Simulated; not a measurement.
Structure: Zn4TeO3 as one 8-atom ordering (P-43m) on the zincblende lattice, at its r2SCAN minimum. It is cubic, P-43m (No. 215); conventional cell a = 4.943 Å, 15.10 Å³ an atom. O has 4 Zn at 2.06 Å; Zn has 3 O at 2.06 Å and 1 Te at 2.46 Å; Te has 4 Zn at 2.46 Å.

The questions ask for values computed with a PAW code on this geometry. Simulation only: non-magnetic, and no claim that this is the phase found in nature.

Question: Is there a gap with r2SCAN, and of what kind?

Answer: With r2SCAN the gap closes, the bands meeting at Γ.

Question: Estimate the gap with PBE on 6×6×6.

Answer: With PBE the bands overlap by 0.02 eV (counted from 1, band 41 peaks at Γ and band 42 bottoms out at Γ–R (0.10 of the way from Γ)): no gap.

Question: What does PBE+SOC give for the gap (6×6×6 mesh)?

Answer: With PBE+SOC the bands overlap by 0.03 eV (counted from 1, band 82 peaks at Γ and band 83 bottoms out at Γ–R (0.10 of the way from Γ)): no gap. Spin-orbit coupling itself accounts for -0.016 eV.

Question: What do these levels agree on?

Answer: No level opens a gap, but no hybrid is among them, and semilocal functionals can close a real gap.

Only the levels marked +SOC include spin-orbit coupling.

Run times: 5 timed runs behind this (inputs of 8 atoms) took 11 to 45 s of wall time each (median 13 s), on 2 threads of AMD EPYC 7R13 (Zen 3), plus one NVIDIA H100 GPU for one of the runs. The hosts were shared with other jobs. The program was a development build.
